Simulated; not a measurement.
input.yaml

```yaml
crystal:
  lattice:
    - [-1.8585429898, 1.8585429898, 1.8585429898]
    - [1.8585429898, -1.8585429898, 1.8585429898]
    - [1.8585429898, 1.8585429898, -1.8585429898]
  atoms:
    - { symbol: Mg, position: [0.0, 0.0, 0.0] }
hamiltonian:
  xc: pbe
  pseudopotentials:
    kind: paw
    paw:
      Mg: "pseudopotentials/Mg.paw"
basis:
  ecutwfc: 420
  fft_grid_basis: typed
kpoints:
  mp_grid: { grid: [14, 14, 14], shift: [0, 0, 0] }
magnetization:
  spin_polarized: false
scf:
  occupations: { method: fermi_dirac, width: 0.1 }
  lower_state_search: "off"
output:
  stress: true
```

Output

```
Engine: dft, x86_64-unknown-linux-gnu
Pseudopotentials: kind: paw
Pseudopotential: Mg, paw, valence charge 10, recommended cutoff 420 eV (normal) 
Functional definition: PBE
  parameter kappa = 0.804
  parameter beta = 0.06672455060314922
  exchange = pbe_x(kappa = kappa, mu = beta*pi^2/3)
  correlation = pbe_c(beta = beta)
Crystal: 1 atoms, lattice volume = 25.679 Å³
Basis set: ecut = 420 eV, 531 PW (Γ)
Bands: 9, of which v1, the nominal top of the filled ones, is band 5 counted from 1 (4 counted from 0)
Symmetry: 48 space group operations
Space group: Im-3m (ITA 229), of the structure as read, at distance tolerance 3.0e-5 Å
k-points: 104 of 2744
Non-local potential: Mg, projectors of the file, l = 0: 3, l = 1: 2, l = 2: 1
PAW form: soft (Blöchl's): semilocal exchange-correlation on the pseudo side does not see the compensation charge
PAW one-centre angular grid: Mg, 110 points (default); XC on 64 Gauss nodes
Initial density: superposition of atomic densities (neutral atoms: chi_scale 0, normalization atom), corrected by the library's trained network
Initial wavefunctions: pseudopotential atomic-orbital guess
Functional: x = pbe(κ = 0.804, μ = 0.2195149727645171), c = pbe(β = 0.06672455060314922)
SCF iter   1: F=—  HF=-1923.751933 eV  |F-HF|=—  |Δ(HF+E_count)|=         —  Δρ=5.69e-4  dr2=8.01e-5  ethr=1.77e-3  ⟨swp⟩=5.6  Hψ=6542  notcnv=0
SCF iter   2: F=—  HF=-1923.752017 eV  |F-HF|=—  |Δ(HF+E_count)|=   8.45e-5  Δρ=2.74e-4  dr2=1.23e-5  ethr=8.01e-7  ⟨swp⟩=2.6  Hψ=2347  notcnv=0
SCF iter   3: F=—  HF=-1923.752020 eV  |F-HF|=—  |Δ(HF+E_count)|=   2.53e-6  Δρ=1.01e-4  dr2=1.96e-6  ethr=1.23e-7  ⟨swp⟩=2.0  Hψ=1413  notcnv=0
iter 4 did not close the SCF: its close was put off for the readings that it lacked (scf_convergence_deferred on its scf_iter line)
SCF iter   4: F=-1923.752021 eV  HF=-1923.752021 eV  |F-HF|=1.64e-8  |Δ(HF+E_count)|=   1.06e-6  Δρ=1.12e-5  dr2=1.05e-8  ethr=1.96e-8  ⟨swp⟩=1.9  Hψ=1038  notcnv=0
iter 5 did not close the SCF: its close was put off for the readings that it lacked (scf_convergence_deferred on its scf_iter line)
SCF iter   5: F=-1923.752021 eV  HF=-1923.752021 eV  |F-HF|=3.57e-11  |Δ(HF+E_count)|=   8.43e-9  Δρ=3.77e-7  dr2=1.71e-11  ethr=1.05e-10  ⟨swp⟩=2.0  Hψ=1456  notcnv=0
SCF iter   6: F=-1923.752021 eV  HF=-1923.752021 eV  |F-HF|=7.28e-12  |Δ(HF+E_count)|=  4.32e-11  Δρ=1.95e-7  dr2=2.76e-12  ethr=1.00e-12  ⟨swp⟩=1.0  Hψ=2307  notcnv=0
SCF 1 converged in 6 iterations: F = -1923.752021 eV  dr2 = 2.76e-12
SCF converged after 6 iterations
Free energy (F): -1923.752021 eV
Harris-Foulkes:  -1923.752021 eV  (|F-HF|=7.28e-12)
Internal energy: -1923.737242 eV  (E = F + TS)
E sigma→0 (E₀):  -1923.744632 eV
Entropy (-TS):   -0.014778 eV (-14.778 meV/atom)
Fermi energy:    4.805015 eV
--- Per-component energies (eV) ---
  E_band       = -367.385126
  E_kinetic    = 74.120043
  E_local      = -1663.574014  (includes V_loc(G=0)·N_el)
  E_nonlocal   = 95.754841
  E_hartree    = 595.660489
  E_xc         = -27.956156
  E_vxc        = -36.043984  (∫ρ·V_xc dr)
  E_paw        = -292.839841  (= ΣΔE_a)
  E_vpaw       = -28.963051  (= ΣTr[D̂ρ^β])
  E_aug_tail   = -0.000004  (compensation charges beyond the density's cutoff)
  E_ewald      = -704.902601
  E_smearing   = -0.014778  (= −TS)
  E_closure    = -0.000000  (closes the sum)
  Σ components = -1923.752021   (vs F -1923.752021, Δ=0.00e0)
--- Stress (GPa, compression-positive) ---
       -3.148013      -0.000000       0.000000
       -0.000000      -3.148013       0.000000
        0.000000       0.000000      -3.148013
  P = ⅓ Tr σ = -3.1480 GPa (-31.480 kbar)
```

Launched by

```sh
dft run input.yaml --threads 1 --pin off --max-ram 3584MiB --backend cpu --events-out ev --progress --plain --runs-dir out
```

On 1 thread of Intel(R) Xeon(R) Platinum 8259CL CPU @ 2.50GHz (Skylake/Cascade Lake) (shared host) this took about 2.1 s of wall time and 1.9 s of CPU time.
